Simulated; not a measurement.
**Two states of MnAs**

```yaml
crystal:
  lattice:
    - [5.26650, 2.63325, 2.63325]
    - [2.63325, 5.26650, 2.63325]
    - [2.63325, 2.63325, 5.26650]
  atoms:
    - { symbol: Mn, position: [0.00000, 0.00000, 0.00000] }
    - { symbol: Mn, position: [0.50000, 0.50000, 0.50000] }
    - { symbol: As, position: [0.25000, 0.25000, 0.25000] }
    - { symbol: As, position: [0.75000, 0.75000, 0.75000] }
```

Method: PBE, with U_eff = 5.39 eV on Mn d (all-electron-ortho-atomic projectors); PAW, plane waves to 420 eV, 6×6×6 Γ-centred mesh, fermi-dirac occupations (width 0.0135 eV), atoms fixed.

State A: Mn1 up, Mn2 up, As3 down, As4 down (collinear spin). State B: Mn1 up, Mn2 down (collinear spin).

Compare the two self-consistent states.

State A is lower by 183.8 meV an atom at zero smearing.

| state | free energy (meV/atom) | largest moment in a small sphere (μB) | net moment (μB/cell) | gap on mesh (eV) | pressure (GPa) | largest force (eV/Å) |
| --- | --- | --- | --- | --- | --- | --- |
| A | 0.0 | 4.29 | 8.08 | metal | 7.9 | 0.00 |
| B | 183.5 | 4.31 | 0.00 | metal | 10.1 | 0.00 |

Origin: a known structure type with other elements, at an estimated volume, so it need not be a known compound. Caveats: the k mesh is coarse if the cell is a metal; atoms or cell far from equilibrium.

Time and hardware: of two timed runs behind this (inputs of 4 atoms), the shorter took 32 s of wall time and the longer 55 s, on one thread (processor not recorded). The program was a development build.
